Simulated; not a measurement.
LiF: the change of phonon entropy and phonon heat capacity with temperature

All results are calculated. Harmonic vibrational free energy, entropy and heat capacity at constant volume, per atom, from the force constants of a q mesh, imaginary modes left out; plane waves with PAW datasets, Gamma-centred k mesh.

Structure of every row (space group Aem2, No. 39):
```
CELL_PARAMETERS angstrom
5.59220 0.00000 0.00000
0.00000 4.86610 2.42240
0.00000 -4.86610 2.42240
ATOMIC_POSITIONS crystal
Li 0.33913 0.60168 0.78901
Li 0.66087 0.78901 0.60168
Li 0.33913 0.28901 0.10168
Li 0.66087 0.10168 0.28901
Li 0.84251 0.44512 0.94512
Li 0.15749 0.94512 0.44512
F 0.67394 0.71076 0.89889
F 0.32606 0.89889 0.71076
F 0.67394 0.39889 0.21076
F 0.32606 0.21076 0.39889
F 0.16695 0.55454 0.05454
F 0.83305 0.05454 0.55454
```

Settings of every row: functional PBE; dispersion none; spin none; wave cutoff 420 eV; k mesh 4x6x6; occupations fixed; smearing width 0 eV; pressure 0 GPa; phonon method linear response; q mesh 1x2x2.

Limits: coarse q mesh; image ties in doubt; phonon interpolation lacks quadrupole term; the cell comes from a prototype or a list of computed structures and needn't be the stable phase.

| row | temperature (K) | phonon entropy (kB/atom) | phonon heat capacity (kB/atom) | phonon free energy (meV/atom) |
| --- | --- | --- | --- | --- |
| 1 | 200 | 1.444 | 1.907 | 51.9 |
| 2 | 300 | 2.322 | 2.395 | 35.6 |
| 3 | 400 | 3.047 | 2.628 | 12.4 |
| 4 | 500 | ? | ? | ? |
| 5 | 600 | 4.156 | 2.823 | -50.2 |
| 6 | 700 | 4.595 | 2.868 | -88 |
| 7 | 800 | 4.98 | 2.898 | -129.3 |
| 8 | 900 | 5.322 | 2.919 | -173.7 |
| 9 | 1000 | 5.631 | 2.934 | -220.9 |

Question: what phonon entropy and phonon heat capacity should row 4 give?

Worked fit of phonon entropy. Entropy rises as the heat capacity times the change of ln T, so take t = ln(T / 300 K). The shown rows have t = -0.4055, 0, 0.2877, 0.6931, 0.8473, 0.9808, 1.0986, 1.204. Least squares give phonon entropy = 2.3463 + 2.38159 × t + 0.29999 × t² kB/atom; a straight line predicts inner rows, each left out in turn, worse (root mean square 0.071 against 0.02 kB/atom). The rows lie off it by 0.014, -0.024, -0.009, 0.015, 0.015, 0.009, -0.003, -0.018 (root mean square 0.015 kB/atom), a smooth pattern that one more power would take up: the form is only approximate. The slope at t = 0, 2.38 kB/atom, estimates the heat capacity at 300 K. The withheld row has t = 0.5108, so the fit gives 2.3463 + 2.38159 × (0.5108) + 0.29999 × (0.5108)² = 3.641 kB/atom.

The calculation gave 3.647 kB/atom. The fit lies 0.006 kB/atom (0.14 % of the column's range) below it; its largest miss of a shown row is 0.024 kB/atom.

Worked fit of phonon heat capacity. At high temperature a harmonic heat capacity falls short of its limit by a term in 1/T², so take t = (100 K / T)². The shown rows have t = 0.25, 0.11111, 0.0625, 0.02778, 0.02041, 0.01562, 0.01235, 0.01. Least squares give phonon heat capacity = 2.9938 − 6.2778 × t + 7.728 × t² kB/atom; a straight line predicts inner rows, each left out in turn, worse (root mean square 0.045 against 0.0049 kB/atom). The rows lie off it by 0.000, 0.003, -0.004, -0.002, -0.001, 0.000, 0.002, 0.002, a smooth pattern that one more power would take up: the form is only approximate. The constant, 2.9938 kB/atom, is to be held against the harmonic limit of 3 k_B an atom. The withheld row has t = 0.04, so the fit gives 2.9938 − 6.2778 × (0.04) + 7.728 × (0.04)² = 2.755 kB/atom.

The calculation gave 2.751 kB/atom. The fit lies 0.004 kB/atom (0.39 % of the column's range) above it; its largest miss of a shown row is 0.004 kB/atom.

The other values of row 4: phonon free energy -16.6 meV/atom.

The PBE phonon run behind this took 29 min of wall time on one thread of Intel Xeon Platinum 8259CL (Skylake/Cascade Lake), with a peak memory of 1.8 GiB. Launch command: `dft run input.yaml --threads 1 --pin off --max-ram 2560MiB --backend cpu --events-out ev --progress --plain --runs-dir out`. The host was shared with other jobs. The program was a development build.
